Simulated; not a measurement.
Pressure against volume in Hf3H

It was reached by relaxing an invented guess, and it needn't be the stable form of this composition.

These are results of an electronic-structure code, DFT PBE, scalar-relativistic, plane waves, PAW, not measurements. Settings of the last relaxation (8-atom cell): 420 eV, 12×12×2 k points, Gaussian smearing of 0.10 eV, no spin polarisation.

```cif
data_structure
_symmetry_space_group_name_H-M 'P 1'
_symmetry_Int_Tables_number 1
_cell_length_a 3.2122
_cell_length_b 3.2122
_cell_length_c 15.7007
_cell_angle_alpha 90.000
_cell_angle_beta 90.000
_cell_angle_gamma 120.000
_cell_volume 140.29
loop_
_atom_site_label
_atom_site_type_symbol
_atom_site_fract_x
_atom_site_fract_y
_atom_site_fract_z
_atom_site_occupancy
Hf1 Hf 0.33333 0.66667 0.09573 1
Hf2 Hf 0.66667 0.33333 0.90427 1
Hf3 Hf 0.33333 0.66667 0.41956 1
Hf4 Hf 0.66667 0.33333 0.58044 1
Hf5 Hf 0.66667 0.33333 0.25805 1
Hf6 Hf 0.33333 0.66667 0.74195 1
H1 H 0.33333 0.66667 0.96230 1
H2 H 0.66667 0.33333 0.03770 1
```

The cell was set to several volumes, with shape and atoms relaxed at each where symmetry leaves them free. Pressure is positive in compression, and energies count from the lowest row. No row has a gap on its mesh.

| row | V (Å³/atom) | P (GPa) | ΔE (meV/atom) |
| --- | --- | --- | --- |
| 1 | 15.432 | 17.88 | 106.4 |
| 2 | 15.959 | ? | ? |
| 3 | 16.485 | 7.73 | 24.2 |
| 4 | 17.011 | 3.62 | 5.8 |
| 5 | 17.537 | 0.02 | 0.0 |
| 6 | 18.063 | -3.13 | 5.1 |
| 7 | 18.589 | -5.91 | 20.0 |
| 8 | 19.291 | -9.09 | 52.9 |

Question: Find B = −V·ΔP/ΔV from rows 4 and 6 and from rows 1 and 3, and from the two its slope B′ and its value B0 at zero pressure.

Answer: Rows 4 and 6 give −(17.011 + 18.063)/2 × (-3.13 − (3.62))/(18.063 − 17.011) = 112.5 GPa at a mean pressure of 0.25 GPa. Rows 1 and 3 give −(15.432 + 16.485)/2 × (7.73 − (17.88))/(16.485 − 15.432) = 153.8 GPa at a mean pressure of 12.80 GPa. So B′ = (153.8 − 112.5)/(12.80 − (0.25)) = 3.29 and B0 = 112.5 − 3.29 × (0.25) = 111.7 GPa. A third-order Birch–Murnaghan fit to all the energies gives B0 = 111.7 GPa and B′ = 3.4.

Question: Estimate the pressure and energy of row 2.

Answer: From row 5, V0 = 17.537 × (1 + (0.02)/111.7) = 17.540 Å³/atom. Murnaghan's form P = (B0/B′)·[(V0/V)^B′ − 1] gives (111.7/3.29) × [(17.540/15.959)^3.29 − 1] = 12.37 GPa; the computed pressure is 12.45 GPa, so the estimate is off by -0.08 GPa. The work of compression from row 3, with the mean of the two pressures, gives ΔE = 24.2 + (12.37 + 7.73)/2 × (16.485 − 15.959)/160.2 × 1000 = 57.2 meV/atom (1 eV/Å³ = 160.2 GPa); the computed value is 57.0 meV/atom.

These runs have no spin–orbit coupling, which can matter for Hf. All volumes keep the k mesh of the relaxed cell. A later test with randomly moved atoms came back to the same energy, though modes that don't fit the test's cell weren't probed.

Wall times with 8 atoms in the input, where recorded: PBE cell relaxation (2 runs), 40 s to 3.2 min each; PBE fixed-volume relaxation (7 runs), 1.8 to 2.6 min each. They ran on one thread of Intel Xeon at 2.7 GHz. Launch command: `dft run input.yaml --threads 1 --pin off --max-ram 2560MiB --backend cpu --events-out ev --progress --plain --runs-dir out`. The times give a sense of scale, and aren't a controlled comparison. The hosts were shared, and the program was a development build.
